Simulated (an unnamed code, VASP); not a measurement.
# One calculation of Li2O, two programs

The input INCAR:

```
  PREC = Accurate
  ENCUT = 520
  EDIFF = 1E-6
  ISMEAR = 0
  SIGMA = 0.1
  LREAL = F
  LASPH = T
  NELM = 100
  ALGO = Normal
  ISIF = 2
  LWAVE = F
  LCHARG = T
  GGA = PE
  LELF = T
  LVHAR = T
  NBANDS = 28
```

The input KPOINTS:

```
Automatic mesh
0
Gamma
  3 3 3
```

File POSCAR:

```
Li2O
1.0
    4.6482780000      2.6836845600      3.0592873100
   -4.6482780000      2.6836845600      3.0592873100
    0.0000000000     -5.3673691100      3.0592873100
Li O
6 3
Direct
    0.6164032200      0.0000000000      0.3835967800
    0.6454838100      0.5000000000      0.3545161900
    0.5000000000      0.3545161900      0.6454838100
    0.0000000000      0.3835967800      0.6164032200
    0.3835967800      0.6164032200      0.0000000000
    0.3545161900      0.6454838100      0.5000000000
    0.7156709300      0.2843290700      0.5000000000
    0.5000000000      0.7156709300      0.2843290700
    0.2843290700      0.5000000000      0.7156709300
```

Input for the unnamed code:

```yaml
crystal:
  lattice:
    - [4.648278, 2.68368456, 3.05928731]
    - [-4.648278, 2.68368456, 3.05928731]
    - [0.0, -5.36736911, 3.05928731]
  atoms:
    - { symbol: Li, position: [0.61640322, 0.0, 0.38359678] }
    - { symbol: Li, position: [0.64548381, 0.5, 0.35451619] }
    - { symbol: Li, position: [0.5, 0.35451619, 0.64548381] }
    - { symbol: Li, position: [0.0, 0.38359678, 0.61640322] }
    - { symbol: Li, position: [0.38359678, 0.61640322, 0.0] }
    - { symbol: Li, position: [0.35451619, 0.64548381, 0.5] }
    - { symbol: O, position: [0.71567093, 0.28432907, 0.5] }
    - { symbol: O, position: [0.5, 0.71567093, 0.28432907] }
    - { symbol: O, position: [0.28432907, 0.5, 0.71567093] }
basis:
  ecutwfc: 420
kpoints:
  mp_grid: { grid: [3, 3, 3] }
hamiltonian:
  xc: pbe
scf:
  occupations: { method: gaussian, width: 0.1 }
  lower_state_search: "off"
output:
  forces: true
  stress: true
  eigenvalues: true
```

Alike in both runs: task single point; functional PBE; k mesh 3 × 3 × 3; occupations gaussian, width 0.1 eV; no spin polarisation.

|  | VASP | unnamed code |
| --- | --- | --- |
| version | VASP 6.6.1 | unnamed code |
| potentials or method | VASP PAW PBE potentials, release 64 (Li_sv, O) | scalar-relativistic, plane waves, PAW |
| plane-wave cutoff (eV) | 520 | 420 |
| valence electrons in the cell | 36 | 36 |

|  | VASP | unnamed code | unnamed code less VASP |
| --- | --- | --- | --- |
| gap on the k mesh at the Fermi level (eV) | 2.80 | 2.79 | -0.002 |
| least direct gap on the mesh (eV) | 2.83 | 2.82 | -0.002 |
| rms of the force components (eV/Å) | 0.296 | 0.287 | -0.0091 |

Atom by atom the forces differ by 0.016 eV/Å (rms over components).

Caveats: an odd mesh through Γ misses points on the zone boundary, where band edges often lie. Expect the measured gap to be larger: semilocal functionals such as PBE lack the derivative discontinuity.

Time and hardware:

- unnamed code: 3.5 s of wall time on 1 thread of an Arm Neoverse V1, started by `dft run input.yaml --threads 1 --pin off --max-ram 2560MiB --backend cpu --events-out ev --progress --plain --runs-dir out`.

Each run was timed once on a host shared with other jobs, which can slow it. A time includes anything else that the run computed. The unnamed code was a development build. These times show the scale of the cost.
